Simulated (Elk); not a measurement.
**Core holes on Cu in elemental Cu**

```yaml
crystal:
  lattice:
    - [3.62919, 0.00000, 0.00000]
    - [0.00000, 3.62919, 0.00000]
    - [0.00000, 0.00000, 3.62919]
  atoms:
    - { symbol: Cu, position: [0.00000, 0.00000, 0.00000] }
    - { symbol: Cu, position: [0.50000, 0.50000, 0.00000] }
    - { symbol: Cu, position: [0.50000, 0.00000, 0.50000] }
    - { symbol: Cu, position: [0.00000, 0.50000, 0.50000] }
```

The cell is held at a set volume and isn't relaxed, so it needn't be at zero pressure.

Computed with Elk 11.2.3 (with local patches); functional LDA, scalar-relativistic. Settings: a Γ-centred 7×7×7 k mesh, Fermi–Dirac smearing of 0.082 eV, R·Kmax = 7, lmax = 8, sphere radii Cu 2.30 bohr, no spin polarisation. Methods: all-electron APW+lo with Dirac cores.

Elk's basis wasn't converged run by run.

Part or all of an electron is taken from a core state of atom 1 (Cu) and put into the lowest empty bands, so the cell stays neutral. The hole repeats at 3.6 Å and is shared by both spins, which makes its energy higher than that of a spin-polarised hole, most of all for deep s shells.

| hole | ground-state level below the Fermi level (eV) | ΔE per electron (eV) | level below the new Fermi level (eV) | valence charge drawn into the sphere (e) |
| --- | --- | --- | --- | --- |
| 0.50 in 2s | 1057.97 | 1066.75 | 1076.00 | ? |
| 0.75 in 2s | 1057.97 | 1071.37 | 1085.37 | 0.618 |
| 1.00 in 2s | 1057.97 | 1076.04 | 1094.98 | ? |

(1) What belongs in the row "1.00 in 2s", column "valence charge drawn into the sphere (e)"?

(2) Fill in "valence charge drawn into the sphere (e)" for the row "0.50 in 2s".

(3) Which two entries should agree by Slater's transition-state argument, and do they?

(4) Replace the atom by Zn (the equivalent core). How alike is the screening?

Results:

(1) 0.791.

(2) 0.430.

(3) The level at half a hole and the energy of the whole hole: 1076.00 against 1076.04 eV, a difference of -0.04 eV. The whole hole costs 18.1 eV more than the depth of the ground-state level.

(4) The sphere gains 0.819 e over the ground state, against 0.791 e of valence charge with the whole hole.

Time and hardware: 5 timed runs behind this (inputs of 4 atoms) needed 16 to 18 s of wall time each (median 17 s), on one thread of Arm Neoverse V1. Launch command: `OMP_NUM_THREADS=1 elk`. The hosts were shared with other jobs.
